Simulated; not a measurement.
## 4 guesses for TaAl5N6 and where they end

The calculation used an electronic-structure code, DFT PBE, scalar-relativistic, plane waves, PAW. All cells share a 420 eV cutoff and Γ-centred k meshes spaced at most about 0.3 Å⁻¹ (about 0.25 or finer for metals, 2π included). No spin polarisation in the final relaxations.

Each guess was relaxed in cell and atoms at zero pressure, within the symmetry of its start. Temperature and zero-point effects are left out. Coordination counts N atoms around Al and Ta (those within 1.25 times the shortest such distance or 1.15 times the sum of covalent radii; the shortest distance is added where it is long for a bond; a slash parts the counts of unlike sites). For orderings, «n of Z unlike» gives the unlike atoms among the Z nearest shared sites at the start, averaged over those sites.

```tsv
guess	made from	start group	V start (Å³/atom)	end group	V end (Å³/atom)	coordination at the end	gap on mesh (eV)	E over the lowest end (meV/atom)
1	Ta/Al on nickel arsenide sites, 0.7 of 2 unlike	P-3m1	13.0	P-3m1	9.0	Ta 6, Al 6	0	26
2	Ta/Al ordered on a cell of TaN	P-6m2	13.0	P-6m2	10.8	Ta 6, Al 6/6 from 2.6 Å	0	702
3	Ta/Al on tungsten carbide sites, 0.7 of 8 unlike	P-6m2	13.0	?	?	?	?	?
4	Ta/Al on rock salt sites, 2.7 of 12 unlike	P4/mmm	13.0	P4/mmm	9.0	Ta 6, Al 6	0	0
```

Guess 3 as it starts:

```
CELL_PARAMETERS angstrom
3.13142 0.00000 0.00000
-1.56571 2.71189 0.00000
0.00000 0.00000 18.43677
ATOMIC_POSITIONS crystal
Ta 0.33333 0.66667 0.50000
Al 0.33333 0.66667 0.66667
Al 0.33333 0.66667 0.83333
Al 0.33333 0.66667 0.00000
Al 0.33333 0.66667 0.16667
Al 0.33333 0.66667 0.33333
N 0.00000 0.00000 0.58333
N 0.00000 0.00000 0.75000
N 0.00000 0.00000 0.91667
N 0.00000 0.00000 0.08333
N 0.00000 0.00000 0.25000
N 0.00000 0.00000 0.41667
```

Question: Fill in the missing row: what does this guess relax into, and where does it rank?

Answer: It ends in Ta and Al ordered on tungsten carbide sites, space group P-6m2 (No. 187), with a = 2.867 Å, c = 15.839 Å, 9.4 Å³/atom and no gap; its coordination is Ta 6, Al 6. It lies 0.37 eV/atom over the lowest end, above guess 1 and below guess 2. Counting N atoms around Al and Ta, this end and the lowest (guess 4) both have Ta 6, Al 6.

```yaml
crystal:
  lattice:
    - [2.86728, 0.00000, 0.00000]
    - [-1.43364, 2.48314, 0.00000]
    - [0.00000, 0.00000, 15.83853]
  atoms:
    - { symbol: Ta, position: [0.33333, 0.66667, 0.50000] }
    - { symbol: Al, position: [0.33333, 0.66667, 0.67370] }
    - { symbol: Al, position: [0.33333, 0.66667, 0.83695] }
    - { symbol: Al, position: [0.33333, 0.66667, 0.00000] }
    - { symbol: Al, position: [0.33333, 0.66667, 0.16305] }
    - { symbol: Al, position: [0.33333, 0.66667, 0.32630] }
    - { symbol: N, position: [0.00000, 0.00000, 0.59193] }
    - { symbol: N, position: [0.00000, 0.00000, 0.75413] }
    - { symbol: N, position: [0.00000, 0.00000, 0.91804] }
    - { symbol: N, position: [0.00000, 0.00000, 0.08196] }
    - { symbol: N, position: [0.00000, 0.00000, 0.24587] }
    - { symbol: N, position: [0.00000, 0.00000, 0.40807] }
```

Formation energies are uncorrected and refer to the elements' standard structures at the same level (N₂ as a molecule).

Question: Is the lowest end bound against the elements?

Answer: Yes: its formation energy is −1.02 eV/atom. A negative formation energy is needed for stability but isn't enough: competing phases decide.

Spin–orbit coupling, which can matter for Ta, is left out. The zero gap of P-6m2 at 9.4 Å³/atom may come from the functional, which often closes small gaps, or the cell may be a true semimetal. Cells relaxed within their symmetry can be saddle points. A lower structure may well exist outside this small set. Some candidate types were left out of the draw beforehand, so a known form may be missing.

Time and hardware: 4 of the runs behind this (PBE cell relaxation; inputs of 12 atoms) took 89 s to 5.1 min of wall time each, on one thread of Arm Neoverse V2. Launch command: `dft run input.yaml --threads 1 --pin off --max-ram 2560MiB --backend cpu --events-out ev --progress --plain --runs-dir out`. The hosts were shared, and the program was a development build.
